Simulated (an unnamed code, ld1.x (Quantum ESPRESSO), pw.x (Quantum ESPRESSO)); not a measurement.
# pw.x on sc Al: one setting changed

Potential: ultrasoft, ld1.x (Quantum ESPRESSO) 7.5, LDA (PW92); core [Ne], reference 3s1 3p0; waves: 3s (bound): rcut 1.90, rcutus 2.05 bohr; 3s channel at 0.4 Ry: rcut 1.90, rcutus 2.05 bohr; 3p (bound, empty): rcut 1.65, rcutus 2.15 bohr; 3p channel at 1.8 Ry: rcut 1.65, rcutus 2.15 bohr; local part: all-electron potential smoothed inside 1.55 bohr (lloc = -1); core correction: Bessel-smoothed model core inside 1.10 bohr; augmentation: PSQ, radius 1.40 bohr.

The reference run (k-mesh 12³, cutoffs 40/320 Ry, Fermi–Dirac 0.01 Ry, mixing_beta 0.4, conv_thr 1e-9, no spin) gives 0.97 GPa at 19.228 Å³/atom, where all-electron LAPW gives 0.27 GPa. This run, with its own iteration cap, changes tot_charge to 3, a wrong or extreme entry chosen on purpose.

```
&control
  calculation='scf', prefix='x', pseudo_dir='./', outdir='./tmp', tstress=.true., disk_io='none'
/
&system
  ibrav=0, nat=1, ntyp=1, ecutwfc=40, ecutrho=320, nbnd=8,
  occupations='smearing', smearing='fd', degauss=0.01, tot_charge=3
/
&electrons
  conv_thr=1e-09, mixing_beta=0.4, electron_maxstep=70
/
ATOMIC_SPECIES
Al 1.0 Al.UPF
CELL_PARAMETERS angstrom
  2.67903284 0.00000000 0.00000000
  0.00000000 2.67903284 0.00000000
  0.00000000 0.00000000 2.67903284
ATOMIC_POSITIONS crystal
Al 0.0000 0.0000 0.0000
K_POINTS automatic
12 12 12 0 0 0
```

```bash
pw.x < Al.scf.in > Al.scf.out
```

How does the run end?

It stops with "efermig: internal error, cannot bracket Ef".

```
Message from routine setup:
     using ibrav=0 with symmetry is DISCOURAGED, use correct ibrav instead
     lattice parameter (alat)  =       5.0626  a.u.
     unit-cell volume          =     129.7570 (a.u.)^3
     number of electrons       =         0.00
     number of Kohn-Sham states=            8
     kinetic-energy cutoff     =      40.0000  Ry
     charge density cutoff     =     320.0000  Ry
     scf convergence threshold =      1.0E-09
     Exchange-correlation= PW
     number of k points=    84  Fermi-Dirac smearing, width (Ry)=  0.0100
     iteration #  1     ecut=    40.00 Ry     beta= 0.40
     Error in routine efermig (1):
     internal error, cannot bracket Ef
```

The run took about 3.1 s on one core of a shared server CPU.
